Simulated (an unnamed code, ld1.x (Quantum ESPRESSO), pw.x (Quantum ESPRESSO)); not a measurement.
## Equation-of-state test of one PAW potential (vanadium)

ld1.x (Quantum ESPRESSO) 7.5 input, shortened:

```
&input
   title='V', zed=23., rel=1, dft='PBE', iswitch=3,
   config='[Ar] 3d3 4s1 4p0 4f-2'
 /
 &inputp
   pseudotype=3, lpaw=.true., tm=.true., lloc=3,
   nlcc=.true., new_core_ps=.true., rcore=0.80,
   which_augfun='BESSEL', rmatch_augfun=1.35
 /
7
4S  1  0   1.00   0.00  2.20  2.65  0.0
4S  1  0   0.00   2.72  2.20  2.65  0.0
4P  2  1   0.00   0.00  2.35  2.65  0.0
4P  2  1   0.00   3.70  2.35  2.65  0.0
3D  3  2   3.00   0.00  1.40  1.60  0.0
3D  3  2   0.00  -0.60  1.40  1.60  0.0
4F  4  3  -2.00  -0.10  2.10  2.10  0.0
 &test
   configts(1)='3d3 4s1 4p0'
 /
```

Crystal test: bcc V in pw.x 7.5, no spin, 15³ k-points, Fermi–Dirac smearing 0.01 Ry, cutoffs 75/600 Ry. The lattice is a test structure that the element need not adopt, and mesh and smearing are coarse.

pw.x input:

```
&control
  calculation='scf', prefix='x', pseudo_dir='./', outdir='./tmp', tstress=.true., disk_io='low'
/
&system
  ibrav=0, nat=1, ntyp=1, ecutwfc=75, ecutrho=600, nbnd=9,
  occupations='smearing', smearing='fd', degauss=0.01
/
&electrons
  conv_thr=1e-09, mixing_beta=0.4, electron_maxstep=70
/
ATOMIC_SPECIES
V 1.0 V.UPF
CELL_PARAMETERS angstrom
  -1.49736575 1.49736575 1.49736575
  1.49736575 -1.49736575 1.49736575
  1.49736575 1.49736575 -1.49736575
ATOMIC_POSITIONS crystal
V 0.0000 0.0000 0.0000
K_POINTS automatic
15 15 15 0 0 0
```

```bash
pw.x < V.scf.in > V.scf.out
```

**Question.** How does the run end?

**Answer.** It converges; the pressure is 0.30 GPa against 0.92 GPa from all-electron LAPW. The largest radius (2.65 bohr) exceeds half the bond length (2.45 bohr), so the spheres overlap, which is one possible source of error among others. Note: ghost state, extra bound levels that the all-electron valence spectrum of the same l lacks: s at -2.66 eV. A true bound ghost makes a file unfit for plane-wave use. Atomic configuration tests: 2 of 7 tests not solved or not reliable. The logarithmic derivative shows an extra or strongly shifted pseudo pole above the reference energy (s near -0.19 Ry). The log shows:

```
     charge density cutoff     =     600.0000  Ry
     scf convergence threshold =      1.0E-09
     Exchange-correlation= SLA  PW   PBX  PBC
     number of k points=   120  Fermi-Dirac smearing, width (Ry)=  0.0100
     iteration #  1     ecut=    75.00 Ry     beta= 0.40
     total energy              =     -97.54296902 Ry
     estimated scf accuracy    <       1.04087963 Ry
     iteration #  2     ecut=    75.00 Ry     beta= 0.40
     total energy              =     -97.62077322 Ry
     estimated scf accuracy    <       0.03920579 Ry
     iteration #  3     ecut=    75.00 Ry     beta= 0.40
     total energy              =     -97.63147233 Ry
     estimated scf accuracy    <       0.00484816 Ry
     iteration #  4     ecut=    75.00 Ry     beta= 0.40
     total energy              =     -97.62647986 Ry
     estimated scf accuracy    <       0.02979893 Ry
     [... 6 iterations left out ...]
     iteration # 11     ecut=    75.00 Ry     beta= 0.40
     total energy              =     -97.63439831 Ry
     estimated scf accuracy    <       0.00000035 Ry
     iteration # 12     ecut=    75.00 Ry     beta= 0.40
     total energy              =     -97.63439826 Ry
     estimated scf accuracy    <       0.00000012 Ry
     iteration # 13     ecut=    75.00 Ry     beta= 0.40
     total energy              =     -97.63439828 Ry
     estimated scf accuracy    <          5.3E-09 Ry
     iteration # 14     ecut=    75.00 Ry     beta= 0.40
     the Fermi energy is    10.9970 ev
!    total energy              =     -97.63439828 Ry
     estimated scf accuracy    <          1.8E-10 Ry
     smearing contrib. (-TS)   =      -0.00728059 Ry
     The total energy is F=E-TS. E is the sum of the following terms:
     one-electron contribution =       8.27839862 Ry
     hartree contribution      =       0.70318358 Ry
     xc contribution           =     -19.36006700 Ry
     ewald contribution        =     -16.07656151 Ry
     one-center paw contrib.   =     -71.17207138 Ry
     convergence has been achieved in  14 iterations
          total   stress  (Ry/bohr**3)                   (kbar)     P=        3.04
```

Run time: one of the runs behind this took 1.4 s (wall time) on one thread of Arm Neoverse V2. The machine was shared with other jobs, which can slow a run.
